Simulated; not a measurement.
Ti₄RuC: competing structures

The calculation used DFT PBE, scalar-relativistic, plane waves, PAW. All cells share a 420 eV cutoff and Γ-centred k meshes spaced at most about 0.3 Å⁻¹ (about 0.25 or finer for metals, 2π included). No spin polarisation.

Energies over the elements count from the elements' standard structures at the same level, with no fitted energy shifts.

Temperature and zero-point effects are left out. Larger cells and other orderings weren't all tried, so the list isn't exhaustive. The reference form of C is held partly by dispersion forces, which this level lacks.

Invented guesses were relaxed alike, and ends that match in structure were merged. ΔE counts from the first row. Coordination counts Ru or Ti atoms around C (for each partner element, those within 1.25 times its shortest distance or 1.15 times the sum of covalent radii, where it is the nearest in units of that sum or under 1.3). The ends were matched against large subsets of the Crystallography Open Database and the Materials Project, so a missing match doesn't prove that a structure is unreported.

```tsv
#	reached from	type and space group	atoms	Å³/atom	coordination	ΔE (meV/atom)	gap on mesh (eV)	in databases
1	a cell proposed by chemical analogy	P4/nmm (No. 129)	12	14.2	C 6	0	0.00	no match
2	a cell proposed by chemical analogy	I4mm (No. 107)	6	14.3	C 6	10	0.00	no match
3	a cell proposed by chemical analogy	P-3m1 (No. 164)	6	14.6	C 6	158	0.00	no match
```

The lowest: Space group P4/nmm (No. 129), tetragonal, a = 3.080 Å, c = 17.972 Å. Around Ti on its first site lie 4 Ru at 2.68 Å, 4 Ti at 2.85 Å, 5 Ti at 3.02–3.08 Å and 1 Ti at 3.73 Å; Ti on its second site is surrounded by 1 C at 2.07 Å, 4 Ru at 2.62 Å and 9 Ti at 3.02–3.08 Å; Ti on its third site is surrounded by 5 C at 2.12–2.18 Å and 12 Ti at 2.97–3.08 Å; Ru is surrounded by 8 Ti at 2.62–2.68 Å, 4 Ru at 3.08 Å and 1 Ti at 3.40 Å; C has 6 Ti at 2.07–2.18 Å; 1 more site not described. Its energy over the elements is −0.54 eV/atom. It lies below the elements, which doesn't yet make it stable against other compounds or structures. An observed structure of this formula, if there is one, may be missing.

```
Ti Ru C
1.0
     3.07957    0.00000    0.00000
     0.00000    3.07957    0.00000
     0.00000    0.00000   17.97233
Ti Ru C
8 2 2
Direct
  0.00000 0.50000 0.65459
  0.50000 0.00000 0.17725
  0.50000 0.00000 0.94373
  0.00000 0.50000 0.82275
  0.00000 0.50000 0.05627
  0.50000 0.00000 0.34541
  0.50000 0.00000 0.55269
  0.00000 0.50000 0.44731
  0.50000 0.00000 0.74176
  0.00000 0.50000 0.25825
  0.50000 0.00000 0.06192
  0.00000 0.50000 0.93808
```

The second: Space group I4mm (No. 107), tetragonal, a = 3.080 Å, c = 18.032 Å. Around Ti on its first site lie 1 C at 2.10 Å, 4 Ti at 2.81 Å and 8 Ti at 3.04–3.08 Å; around Ti on its second site lie 1 C at 2.10 Å, 4 Ru at 2.61 Å and 9 Ti at 3.02–3.08 Å; around Ru lie 8 Ti at 2.61–2.70 Å and 4 Ru at 3.08 Å; C has 6 Ti at 2.10–2.18 Å; 2 more sites not described. Counting Ru or Ti atoms around C, the first and the second both have C 6. Cells relaxed within their symmetry can be saddle points. Some types were kept out of the candidates beforehand, so the set may lack a known form.
